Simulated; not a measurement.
**TeSe3 under compression: one row to predict**

It was reached by relaxing an invented guess, and it needn't be the stable form of this composition.

Theory: DFT PBE, scalar-relativistic, plane waves, PAW. Plane waves to 420 eV, an 8×8×8 mesh through Γ for the 4-atom cell and 0.10 eV Gaussian smearing; no spin polarisation.

Space group Cmmm (No. 65). a = 5.848 Å, b = 8.286 Å, c = 4.142 Å, α = 90.00°, β = 90.00°, γ = 90.00°
```csv
atom,site,symmetry,x,y,z
Te,2d,mmm,0.0000,0.0000,0.5000
Se,2c,mmm,0.5000,0.0000,0.5000
Se,4i,m2m,0.5000,0.7515,0.0000
```

The cell was set to several volumes, with shape and atoms relaxed at each where symmetry leaves them free. Pressure is positive in compression, and energies count from the lowest row. No row has a gap on its mesh.

| row | V (Å³/atom) | P (GPa) | ΔE (meV/atom) |
| --- | --- | --- | --- |
| 1 | 22.078 | 10.80 | 90.7 |
| 2 | 22.831 | ? | ? |
| 3 | 23.584 | 4.56 | 20.1 |
| 4 | 24.337 | 2.08 | 4.7 |
| 5 | 25.089 | -0.01 | 0.0 |
| 6 | 25.842 | -1.77 | 4.3 |
| 7 | 26.595 | -3.25 | 16.3 |

Task: Find B = −V·ΔP/ΔV from rows 4 and 6 and from rows 1 and 3, and from the two its slope B′ and its value B0 at zero pressure.

Result: Rows 4 and 6 give −(24.337 + 25.842)/2 × (-1.77 − (2.08))/(25.842 − 24.337) = 64.2 GPa at a mean pressure of 0.16 GPa. Rows 1 and 3 give −(22.078 + 23.584)/2 × (4.56 − (10.80))/(23.584 − 22.078) = 94.6 GPa at a mean pressure of 7.68 GPa. So B′ = (94.6 − 64.2)/(7.68 − (0.16)) = 4.04 and B0 = 64.2 − 4.04 × (0.16) = 63.6 GPa. A third-order Birch–Murnaghan fit to all the energies gives B0 = 64.3 GPa and B′ = 4.3.

Task: Estimate the pressure and energy of row 2.

Result: From row 5, V0 = 25.089 × (1 + (-0.01)/63.6) = 25.085 Å³/atom. Murnaghan's form P = (B0/B′)·[(V0/V)^B′ − 1] gives (63.6/4.04) × [(25.085/22.831)^4.04 − 1] = 7.29 GPa; the computed pressure is 7.47 GPa, so the estimate is off by -0.18 GPa. The work of compression from row 3, with the mean of the two pressures, gives ΔE = 20.1 + (7.29 + 4.56)/2 × (23.584 − 22.831)/160.2 × 1000 = 47.9 meV/atom (1 eV/Å³ = 160.2 GPa); the computed value is 48.2 meV/atom.

Spin–orbit coupling, which can matter for Te, is left out. All volumes keep the k mesh of the relaxed cell. A later test with randomly moved atoms ended 12 meV/atom lower on a coarse mesh, in C2/m at a loose tolerance, which is no clear verdict on its stability.

Wall times, where recorded: PBE fixed-volume relaxation (6 runs, 4 atoms), 85 s to 2.3 min each; PBE cell relaxation (2 runs, 4 to 8 atoms), 2.2 to 3.7 min each. They ran on one thread of Arm Neoverse V1. Launch command: `dft run input.yaml --threads 1 --pin off --max-ram 2560MiB --backend cpu --events-out ev --progress --plain --runs-dir out`. The times give a sense of scale, and aren't a controlled comparison. The hosts were shared, and the program was a development build.
